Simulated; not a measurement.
# SrN2O6: the cost of one run

Method: DFT, PBE, plane-wave PAW, default files, scalar-relativistic, as far as a step names no other.

## (1) The structure to begin with

It takes space group Pa-3 (No. 205, cubic). Conventional cell: a = 7.810 Å, b = 7.810 Å, c = 7.810 Å, α = 90.00°, β = 90.00°, γ = 90.00°. Sr (site symmetry -3) has 12 O at 2.72 to 2.85 Å as nearest neighbours. N (site symmetry 3) is surrounded by 3 O at 1.26 Å. Around O (site symmetry 1) lie 1 N at 1.26 Å.

As a file:

```
CELL_PARAMETERS angstrom
7.81000 0.00000 0.00000
0.00000 7.81000 0.00000
0.00000 0.00000 7.81000
ATOMIC_POSITIONS crystal
Sr 0.00000 0.00000 0.00000
Sr 0.50000 0.00000 0.50000
Sr 0.50000 0.50000 0.00000
Sr 0.00000 0.50000 0.50000
N 0.34382 0.34382 0.34382
N 0.15618 0.65618 0.84382
N 0.84382 0.15618 0.65618
N 0.65618 0.84382 0.15618
N 0.65618 0.65618 0.65618
N 0.84382 0.34382 0.15618
N 0.15618 0.84382 0.34382
N 0.34382 0.15618 0.84382
O 0.27234 0.28334 0.47534
O 0.22766 0.71666 0.97534
O 0.77234 0.21666 0.52466
O 0.72766 0.78334 0.02466
O 0.47534 0.27234 0.28334
O 0.97534 0.22766 0.71666
O 0.52466 0.77234 0.21666
O 0.02466 0.72766 0.78334
O 0.28334 0.47534 0.27234
O 0.71666 0.97534 0.22766
O 0.21666 0.52466 0.77234
O 0.78334 0.02466 0.72766
O 0.72766 0.71666 0.52466
O 0.77234 0.28334 0.02466
O 0.22766 0.78334 0.47534
O 0.27234 0.21666 0.97534
O 0.52466 0.72766 0.71666
O 0.02466 0.77234 0.28334
O 0.47534 0.22766 0.78334
O 0.97534 0.27234 0.21666
O 0.71666 0.52466 0.72766
O 0.28334 0.02466 0.77234
O 0.78334 0.47534 0.22766
O 0.21666 0.97534 0.27234
```

The earlier run gave: gap on the mesh 3.82 eV, largest force 0.003 eV/Å, pressure 1.4 GPa.

The printed gradients, by site:

| site | atoms | first shell | V_zz (10²¹ V/m²) | η | C_Q (MHz) |
| --- | --- | --- | --- | --- | --- |
| Sr | 1, 2, 3, 4 | 12 O at 2.72–2.85 Å | -2.51 | 0.00 | -18.5 (⁸⁷Sr) |
| N | 5, 6, 7, 8, … | 3 O at 1.26 Å | -1.27 | 0.00 | -0.630 (¹⁴N) |
| O | 13, 14, 15, 16, … | 1 N at 1.26 Å; also 2 Sr at 2.72–2.85 Å | 20.6 | 0.68 | -12.8 (¹⁷O) |

Conventions: |V_zz| ≥ |V_yy| ≥ |V_xx|, η = (V_xx − V_yy)/V_zz, C_Q = eQV_zz/h. Nuclear quadrupole moments: year-2017 set (Pyykkö).

## (2) Trying other settings (scf.lower_state_search = light)

The input, input.yaml:

```yaml
crystal:
  lattice:
    - [7.81, 0.0, 0.0]
    - [0.0, 7.81, 0.0]
    - [0.0, 0.0, 7.81]
  atoms:
    - { symbol: Sr, position: [0.0, 0.0, 0.0] }
    - { symbol: Sr, position: [0.5, 0.0, 0.5] }
    - { symbol: Sr, position: [0.5, 0.5, 0.0] }
    - { symbol: Sr, position: [0.0, 0.5, 0.5] }
    - { symbol: "N", position: [0.3438207936, 0.3438207936, 0.3438207936] }
    - { symbol: "N", position: [0.1561792064, 0.6561792064, 0.8438207936] }
    - { symbol: "N", position: [0.8438207936, 0.1561792064, 0.6561792064] }
    - { symbol: "N", position: [0.6561792064, 0.8438207936, 0.1561792064] }
    - { symbol: "N", position: [0.6561792064, 0.6561792064, 0.6561792064] }
    - { symbol: "N", position: [0.8438207936, 0.3438207936, 0.1561792064] }
    - { symbol: "N", position: [0.1561792064, 0.8438207936, 0.3438207936] }
    - { symbol: "N", position: [0.3438207936, 0.1561792064, 0.8438207936] }
    - { symbol: O, position: [0.2723422628, 0.2833380288, 0.4753413542] }
    - { symbol: O, position: [0.2276577372, 0.7166619712, 0.9753413542] }
    - { symbol: O, position: [0.7723422628, 0.2166619712, 0.5246586458] }
    - { symbol: O, position: [0.7276577372, 0.7833380288, 0.0246586458] }
    - { symbol: O, position: [0.4753413542, 0.2723422628, 0.2833380288] }
    - { symbol: O, position: [0.9753413542, 0.2276577372, 0.7166619712] }
    - { symbol: O, position: [0.5246586458, 0.7723422628, 0.2166619712] }
    - { symbol: O, position: [0.0246586458, 0.7276577372, 0.7833380288] }
    - { symbol: O, position: [0.2833380288, 0.4753413542, 0.2723422628] }
    - { symbol: O, position: [0.7166619712, 0.9753413542, 0.2276577372] }
    - { symbol: O, position: [0.2166619712, 0.5246586458, 0.7723422628] }
    - { symbol: O, position: [0.7833380288, 0.0246586458, 0.7276577372] }
    - { symbol: O, position: [0.7276577372, 0.7166619712, 0.5246586458] }
    - { symbol: O, position: [0.7723422628, 0.2833380288, 0.0246586458] }
    - { symbol: O, position: [0.2276577372, 0.7833380288, 0.4753413542] }
    - { symbol: O, position: [0.2723422628, 0.2166619712, 0.9753413542] }
    - { symbol: O, position: [0.5246586458, 0.7276577372, 0.7166619712] }
    - { symbol: O, position: [0.0246586458, 0.7723422628, 0.2833380288] }
    - { symbol: O, position: [0.4753413542, 0.2276577372, 0.7833380288] }
    - { symbol: O, position: [0.9753413542, 0.2723422628, 0.2166619712] }
    - { symbol: O, position: [0.7166619712, 0.5246586458, 0.7276577372] }
    - { symbol: O, position: [0.2833380288, 0.0246586458, 0.7723422628] }
    - { symbol: O, position: [0.7833380288, 0.4753413542, 0.2276577372] }
    - { symbol: O, position: [0.2166619712, 0.9753413542, 0.2723422628] }
kpoints:
  mp_grid: { grid: [3, 3, 3] }
scf:
  occupations: { method: fermi_dirac, width: 0.02 }
  lower_state_search: light
hamiltonian:
  xc: pbe
  pseudopotentials: { kind: paw }
output:
  forces: true
  stress: true
  populations: true
  efg:
    quadrupole_moments_barn: { Sr: 0.305, "N": 0.02044, O: -0.02558 }
    contact_densities: true
```

The run is started by

```sh
$ dft run input.yaml --threads 1 --pin off --max-ram 3072MiB --backend cpu --events-out ev --progress --plain --runs-dir out
```

**Question.** How long does this run take on 1 thread of Intel Xeon 6975P-C (Granite Rapids), shared host, and how much memory does it need?

About 16 s, with a peak of 0.88 GiB.
